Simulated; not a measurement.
**YSe in the CsCl-type structure**

Level of theory: DFT, PBE, scalar-relativistic, no spin polarisation; plane waves to 420 eV with PAW datasets, 7×7×4 k-mesh, Gaussian smearing of 0.05 eV; PAW files: the program's generated set soft_2.

```yaml
crystal:
  lattice:
    - [3.55293, 0.00000, 0.00000]
    - [0.00000, 3.55293, 0.00000]
    - [0.00000, 0.00000, 7.10586]
  atoms:
    - { symbol: Y, position: [0.00000, 0.00000, 0.00000] }
    - { symbol: Se, position: [0.50000, 0.50000, 0.25000] }
    - { symbol: Y, position: [0.00000, 0.00000, 0.50000] }
    - { symbol: Se, position: [0.50000, 0.50000, 0.75000] }
```

The start was a prototype's sites filled with these elements. The Crystallography Open Database lists the compound in space group Fm-3m (rock salt), so this is a trial structure.

The cell above (space group Pm-3m at a tolerance of 0.05 Å) comes from a relaxation within its symmetry on a finer mesh. All atoms were then moved at random (spread 0.05 Å) and the cell was relaxed without symmetry.

Is the structure a local minimum under this test?

It returns: the energy ends within 0.1 meV/atom of the undisturbed cell and space group Pm-3m is found again (tolerance 0.05 Å). The test covers only distortions that fit this cell.

step (a selection, trial steps included), E − E(end) (meV/atom) and a bar:
```
        1        9.5 ##########
        2       29.9 ##############################
        3        0.1 
        4        0.0 
        5        0.0
```

The k-mesh is coarse, so small energy differences aren't converged.

Wall times with 4 atoms in the input, where recorded: PBE single point, 2.2 s; PBE cell relaxation, 76 s. They ran on 2 threads of Arm Neoverse V2. Launch command: `dft run input.yaml --threads 2 --pin off --max-ram 2662MiB --backend cpu --events-out ev --progress --plain --runs-dir out`. Each time covers all that its run computed. The hosts were shared, so the times are rough. The program was a development build.
